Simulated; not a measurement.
**GdPd3 (AuCu3 type): zero-pressure volume and bulk modulus with r²SCAN + rVV10**

An exercise on one series of results from a longer session: the logs are not shown, and one member is left open.

Computed with an electronic-structure code (DFT r²SCAN + rVV10 with U = 4 eV on Gd 4f, scalar-relativistic, plane waves, PAW, unless a step's input says otherwise).

1 further run of the same task is left out (set aside as unsound or not needed).

## Starting point

The structure is cubic, space group Pm-3m (No. 221). Conventional cell: a = 4.080 Å, b = 4.080 Å, c = 4.080 Å, α = 90.00°, β = 90.00°, γ = 90.00°. Gd (site symmetry m-3m) is surrounded by 12 Pd at 2.88 Å. Pd (site symmetry 4/mmm) is surrounded by 4 Gd at 2.88 Å and 8 Pd at 2.88 Å.

As a file:

```
Gd Pd
1.0
     4.08000    0.00000    0.00000
     0.00000    4.08000    0.00000
     0.00000    0.00000    4.08000
Gd Pd
1 3
Direct
  0.00000 0.00000 0.00000
  0.00000 0.50000 0.50000
  0.50000 0.50000 0.00000
  0.50000 0.00000 0.50000
```

An earlier run on this cell at PBE+U (U_eff = 6 eV on Gd 4f) gave 7.58 GPa at 16.979 Å³/atom (8×8×8 mesh), a metal on this mesh, moments in the atoms' spheres Gd 7.01 μB. The cell is compressed at this level.

The first run:

The input, input.yaml:

```yaml
crystal:
  lattice:
    - [4.0799977573, 0.0, 0.0]
    - [0.0, 4.0799977573, 0.0]
    - [0.0, 0.0, 4.0799977573]
  atoms:
    - { symbol: Gd, position: [0.0, 0.0, 0.0], spin: 7.71 }
    - { symbol: Pd, position: [0.0, 0.5, 0.5] }
    - { symbol: Pd, position: [0.5, 0.5, 0.0] }
    - { symbol: Pd, position: [0.5, 0.0, 0.5] }
basis:
  ecutwfc: 500
  ecutrho_ratio: 4
kpoints:
  mp_grid: { grid: [8, 8, 8] }
hamiltonian:
  xc: r2scan
  dispersion: rvv10
  hubbard: { sites: [{ species: Gd, l: f, u_eff: 4.0 }] }
scf:
  occupations: { method: gaussian, width: 0.05 }
  lower_state_search: "off"
output:
  forces: true
  stress: true
  eigenvalues: true
  populations: true
  hubbard: { sites: [{ species: Gd, l: f }] }
magnetization:
  spin_polarized: true
checkpoint:
  read: start.run
  write: ck
  compress: false
  write_wavefunctions: false
  write_every: 100000
```

start.run holds the state of a PBE+U run on this cell.

Launch:

```bash
$ dft run input.yaml --threads 4 --pin off --max-ram 6144MiB --backend cpu --events-out ev --progress --plain --runs-dir out
```

Steps of the session up to this table: At the given cell; Stepping to 17.186 Å³/atom; Volume × 0.98 of the new zero; Volume × 1.02 of the new zero; Volume × 0.96 of the new zero; Volume × 1.04 of the new zero.

One table of the session follows, with a row left open; its other results are not shown here.

```
volume (Å³/atom)  energy (meV/atom)  pressure (GPa)
          16.498              13.48            6.46
          16.842                  ?               ?
          17.186               0.00            0.05
          17.530               2.82           -2.63
          17.873              11.06           -5.02
```

Estimate the missing values for volume (Å³/atom) = 16.842.

Worked estimate for «energy (meV/atom)». A straight line through the neighbours (16.498, 13.48) and (17.186, 0.00) gives 13.48 + (0.00 − 13.48) × (16.842 − 16.498) / (17.186 − 16.498) = 6.74; a parabola fitted to 3 rows on both sides gives 3.55.

**Answer.** energy (meV/atom): 3.33; pressure (GPa): 3.07. In «energy (meV/atom)» the line misses by +3.41 and the parabola by +0.22.

volume (Å³/atom), energy (meV/atom) and a bar:
```
    16.50       13.5 ##############################
    16.84        3.3 #######
    17.19        0.0 
    17.53        2.8 ######
    17.87       11.1 #########################
```

Limits of these values: Warnings in the runs' records: filled band counts differ across k points, stability check not made.

Time and hardware: 7 of the runs behind this (inputs of 4 atoms) took 3.5 to 19 s of wall time each (median 17 s), on 4 threads of Arm Neoverse V2. Of these: PBE+U single point, 3.5 s. The hosts were shared, and the program was a development build.
